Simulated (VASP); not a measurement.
Runs of VASP 6.6.1 on GdSe. Symmetry: F-43m, No. 216, cubic system. The conventional cell has a = 6.376 Å, b = 6.376 Å, c = 6.376 Å, α = 90.00°, β = 90.00°, γ = 90.00°. Around Gd (site symmetry -43m) lie 4 Se at 2.76 Å. Se (site symmetry -43m) has 4 Gd at 2.76 Å as nearest neighbours. The cell comes from a database or a generator and needn't be the stable form of this composition.

```tsv
level	spin	U	fixed moment (μB)	gap on the mesh (eV)	pressure (GPa)	moment (μB)
r2SCAN+U	collinear, ferromagnetic start	Gd f U = 7 eV	2	-	12.4	2.00
r2SCAN+U	collinear, random start	Gd f U = 7 eV	-	none	2.5	7.55
r2SCAN+U	collinear, ferromagnetic start	Gd f U = 7 eV	-	none	2.5	7.55
PBEsol+U	off	Gd f U = 2 eV	-	0.06	(a)	-
r2SCAN+U	collinear, ferromagnetic start	Gd f U = 2 eV	-	none	2.2	7.55
```

Alike in all rows: task single point; potentials or basis VASP PAW PBE potentials, release 64 (Gd, Se); cell as given; k mesh 5 × 5 × 5; cutoff (eV) 520; smearing gaussian 0.05 eV.

**Question.** Fill in the values left out.

**Answer.** (a) 3.0.

Caveats: the PAW data sets were made with another functional, which shifts forces and pressure a little; spin-orbit coupling is left out, which moves the levels of the heavy elements; a cell with one magnetic atom can't hold antiferromagnetic order, which such compounds often take (some runs); the moment is held away from its start (some runs); the total moment is fixed, so each spin has its own Fermi level (some runs); an odd mesh through Γ misses points on the zone boundary, where band edges often lie (some runs).

A k mesh can miss the band edges, and the runs leave out spin-orbit coupling on Gd, Se.

A gap of «none» marks a metal or a gap under the smearing width.

Wall times with 2 atoms in the input: PBEsol+U single point, 28 s; r2SCAN+U single point (4 runs), 2.6 to 6.5 min each. They ran on one MPI rank of AMD EPYC 9R45 (Zen 5). Launch command: `mpirun -np 1 vasp_std > vasp.out`. Each time covers all that its run computed. The hosts were shared, so the times are rough.
